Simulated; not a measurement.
**PaC (rocksalt structure)**

Computed with an electronic-structure code (plane waves, PAW, 500 eV cutoff): r²SCAN, scalar-relativistic, collinear spin, Γ-centred 12×12×12 mesh, 0.05 eV Gaussian smearing; PAW files: the program's generated set soft_2.

```
Pa C
1.0
     0.00000    2.54453    2.54453
     2.54453    0.00000    2.54453
     2.54453    2.54453    0.00000
Pa C
1 1
Direct
  0.50000 0.50000 0.50000
  0.00000 0.00000 0.00000
```

The cell came from substitution into a structure type; whether the compound takes it is for experiment to say.

Magnetic state: non-magnetic, site spin moments none.

Path: Γ–X–U | K–Γ–L–W–X, with Γ = (0.000, 0.000, 0.000), X = (0.500, 0.000, 0.500), U = (0.625, 0.250, 0.625), K = (0.375, 0.375, 0.750), L = (0.500, 0.500, 0.500), W = (0.500, 0.250, 0.750) in reciprocal vectors of the calculation's cell.

Problem. Is it a metal or an insulator, and if it has a gap, where are the band edges on this path?

Solution. A metal: bands cross the Fermi level.

Bands as a text map, energy in eV from the Fermi level (dashes), each leg drawn with the same width, + spin up, o spin down, # both:
```
  3.75 |    #     #           #   #                  #  
  3.50 |   #                #    #                  #   
  3.25 | #         #                                    
  3.00 |  #         #        #                     #    
  2.75 |             ###     #                    #     
  2.50 | ##             #  ####  ##          #####      
  2.25 |##               ## #################           
  2.00 |  ##          #######     ###############       
  1.75 | #################   ## ##       ###  ##########
  1.50 |###########         ######          ############
  1.25 |      ########### ####    ###     ###      #####
  1.00 |                ####         ######       #     
  0.75 |                 #            #######    #      
  0.50 |       ####                  #      #####    ###
  0.25 |#          ##   # #    ##   #           #  ##   
  0.00 |-#----#------#-----#-##--#-#-------------##-----
 -0.25 |              ##    #     #              ##     
 -0.50 |  #          #  #                       #  #    
 -0.75 |   #        #                        ####   ##  
 -1.00 |     #######     #                   #   #    ##
 -1.25 |    #      ##                       #     #  #  
 -1.50 |   # #       #    #                 #      ##   
 -1.75 |###   #  ###  ##   ######          #        ##  
 -2.00 |       ##   #   #    #   #                 #  ##
 -2.25 | #           #       #    #       ##            
 -2.50 |              ## #  #      #              #     
 -2.75 |    #           #  #      # #    ##             
 -3.00 |  #               #          ## ##      ##      
        Γ      X      UK       Γ       L       W       X
```

The calculation's cell holds 17 valence electrons, an odd number. Without magnetic order each band takes two, so one stays part-filled and the crystal must be a metal. (Only strong correlation, outside this picture, could make a Mott insulator of it.)

No spin–orbit coupling, a notable omission for heavy elements. The run wasn't fully tested for a lower electronic state.

Run time: a run of the calculation behind this (2 atoms in its input, 2 SCF iterations) needed 12 s on 2 threads (processor not recorded). The program was a development build.
